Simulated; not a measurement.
**Structure search for HfZr₃Se₈**

Theory: DFT PBE, scalar-relativistic, plane waves, PAW. Settings: cutoff 420 eV, Γ-centred meshes spaced at most about 0.3 Å⁻¹ (2π included), Gaussian smearing. No spin polarisation.

The zero of energy is the elements' standard structures at the same level; no fitted shifts are applied.

These are static total energies at zero pressure. The comparison covers the computed candidates alone. Weakly bound directions are ill-defined at this level, which has no dispersion term (P-3m1 at 28.7 Å³/atom, P2/m), and this can change margins and order among such cells. Spin–orbit coupling, which can matter for Hf, is left out. Kohn–Sham gaps at this level usually fall short of measured ones. The reference form of Se is held partly by dispersion forces, which this level lacks.

Invented guesses were relaxed alike, and ends that match in structure were merged. ΔE counts from the first row. Coordination counts Se atoms around Hf and Zr (those within 1.25 times the shortest such distance or 1.15 times the sum of covalent radii). The ends were matched against large subsets of the Crystallography Open Database and the Materials Project, so a missing match doesn't prove that a structure is unreported.

```
#                               reached from  type and space group  atoms  Å³/atom  coordination  ΔE (meV/atom)  gap on mesh (eV)  in databases
1  Zr and Hf ordered on cadmium iodide sites       P-3m1 (No. 164)     12     28.7    Hf 6, Zr 6              0              0.41      no match
2  Zr and Hf ordered on cadmium iodide sites         P2/m (No. 10)     12     28.7    Hf 6, Zr 6              0              0.42      no match
3  Zr and Hf ordered on cadmium iodide sites       P-3m1 (No. 164)     12     28.7    Hf 6, Zr 6              0              0.41      no match
```

The first two are tied within the noise. The first: Space group P-3m1 (No. 164), trigonal, a = 3.792 Å, c = 27.706 Å. Zr on a site of symmetry -3m is surrounded by 6 Se at 2.70 Å; Zr on a site of symmetry 3m has 6 Se at 2.70 Å; around Hf lie 6 Se at 2.69 Å; around Se on its first site lie 3 Zr at 2.70 Å; Se on its second site has 3 Hf at 2.69 Å; 2 more sites not described. Its energy over the elements is −1.356 eV/atom. It lies below the elements, which doesn't yet make it stable against other compounds or structures. An observed structure of this formula, if there is one, may be missing.

```
CELL_PARAMETERS angstrom
3.79187 0.00000 0.00000
-1.89594 3.28386 0.00000
0.00000 0.00000 27.70627
ATOMIC_POSITIONS crystal
Zr 0.00000 0.00000 0.00000
Zr 0.00000 0.00000 0.24878
Zr 0.00000 0.00000 0.75122
Hf 0.00000 0.00000 0.50000
Se 0.66667 0.33333 0.19154
Se 0.66667 0.33333 0.44342
Se 0.66667 0.33333 0.69398
Se 0.66667 0.33333 0.94276
Se 0.33333 0.66667 0.05724
Se 0.33333 0.66667 0.30602
Se 0.33333 0.66667 0.55658
Se 0.33333 0.66667 0.80846
```

The second: Space group P2/m (No. 10), monoclinic, a = 6.567 Å, b = 7.584 Å, c = 6.918 Å, β = 90.0°. Zr on a site of symmetry 2/m is surrounded by 6 Se at 2.70–2.71 Å, 2 Hf at 3.79 Å and 4 Zr at 3.79 Å; around Zr on a site of symmetry 2 lie 6 Se at 2.70–2.71 Å, 4 Zr at 3.79 Å and 2 Hf at 3.79 Å; Hf has 6 Se at 2.69 Å and 6 Zr at 3.79 Å; Se on a site of symmetry 1 has 1 Hf at 2.69 Å and 2 Zr at 2.71 Å; 2 more sites not described. Counting Se atoms around Hf and Zr, the first and the second both have Hf 6, Zr 6. Shaken at random and relaxed again, row 2 came back. Cells without such a test can be saddle points.
